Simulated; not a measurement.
Theory: DFT PBE, scalar-relativistic, plane waves, PAW. All cells share a 420 eV cutoff and Γ-centred k meshes spaced at most about 0.3 Å⁻¹ (about 0.25 or finer for metals, 2π included). No spin polarisation.

Temperature and zero-point effects are left out.

Question: Order these relaxed structures of Mo3As by energy, lowest first, with the energy over the lowest of them.
A.

```xyz
4
Lattice="3.0204 0.0000 0.0000 -1.5102 2.6157 0.0000 0.0000 0.0000 8.8930" Properties=species:S:1:pos:R:3 pbc="T T T"
Mo    1.5102    0.8719    6.8893
Mo    1.5102    0.8719    2.0037
Mo    0.0000    1.7438    0.0000
As    1.5102    0.8719    4.4465
```

B.

```xyz
4
Lattice="4.4028 0.0000 0.0000 0.0000 4.4028 0.0000 0.0000 0.0000 3.1976" Properties=species:S:1:pos:R:3 pbc="T T T"
Mo    0.0000    2.2014    1.5988
Mo    2.2014    0.0000    1.5988
Mo    2.2014    2.2014    0.0000
As    0.0000    0.0000    0.0000
```

Answer: B (0 meV/atom), A (413 meV/atom). Forms: B P4/mmm; A P-6m2. Counting Mo atoms around As (those within 1.25 times the shortest such distance or 1.15 times the sum of covalent radii; a plus sign parts nearer from farther groups): B has As 8+4; A has As 2. Both come from invented guesses. The lowest form computed isn't among them: it has the A15 type, space group Pm-3n (No. 223), 15.3 Å³/atom and lies 187 meV/atom below the best shown. Even the lowest of the cells shown lies +0.18 eV/atom against the elements.

Cells relaxed within their symmetry can be saddle points. Some types were kept out of the candidates beforehand, so the set may lack a known form.
